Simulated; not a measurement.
Level of theory: DFT PBE, scalar-relativistic, plane waves, PAW. All cells share a 420 eV cutoff and Γ-centred k meshes spaced about 0.3 Å⁻¹ or finer (0.25 for metals, 2π included). No spin polarisation.

These are static total energies at zero pressure.

Two forms of Cd3Se2 were relaxed alike.

A.

```
CELL_PARAMETERS angstrom
4.45307 0.00000 0.00000
-2.22654 3.85647 0.00000
0.00000 0.00000 9.96578
ATOMIC_POSITIONS crystal
Cd 0.66667 0.33333 0.38999
Cd 0.33333 0.66667 0.61001
Cd 0.00000 0.00000 0.00000
Se 0.33333 0.66667 0.31859
Se 0.66667 0.33333 0.68141
```

B.

```
CELL_PARAMETERS angstrom
4.25105 0.00000 0.00000
-2.12553 3.68152 0.00000
0.00000 0.00000 9.52568
ATOMIC_POSITIONS crystal
Cd 0.33333 0.66667 0.37928
Cd 0.00000 0.00000 0.98763
Cd 0.66667 0.33333 0.77976
Se 0.00000 0.00000 0.27221
Se 0.33333 0.66667 0.65812
```

Task: Which form is favoured at zero pressure, and by what margin per atom?

Result: B is lower, by 44 meV/atom. A has space group P-3m1 (No. 164), 34.2 Å³/atom and a gap of 0.27 eV on its mesh; B has space group P3m1 (No. 156), 29.8 Å³/atom and no gap. Counting Se atoms around Cd (those within 1.25 times the shortest such distance or 1.15 times the sum of covalent radii, 1.27 where that leaves under three; the shortest distance is added where it exceeds 1.18 times the sum of covalent radii; a slash parts the counts of unlike sites), A has Cd 4/6 from 4.1 Å and B has Cd 1/3/4. The denser one is the lower, and pressure would at first widen the difference. Both come from trial cells of a structure search, whose lowest cell (P6_3/mmc, 26.6 Å³/atom) lies 44 meV/atom below the lower of the two.

No dispersion correction is applied, so the spacing and binding between layers, chains or molecules are poorly described (P-3m1), and this can change margins and order among such cells. Kohn–Sham gaps at this level usually fall short of measured ones. The zero gap of P3m1 may come from the functional, which often closes small gaps, or the cell may be a true semimetal. Small gaps are read on the mesh alone, and bands can cross between its points. Cells relaxed within their symmetry can be saddle points. Some types were kept out of the candidates beforehand, so the set may lack a known form.

Timing: 3 of the runs behind this (PBE cell relaxation; inputs of 5 to 10 atoms) took 75 s to 4.5 min of wall time each, on one thread of Arm Neoverse V1. Launch command: `dft run input.yaml --threads 1 --pin off --max-ram 2560MiB --backend cpu --events-out ev --progress --plain --runs-dir out`. The hosts were shared with other jobs. The program was a development build.
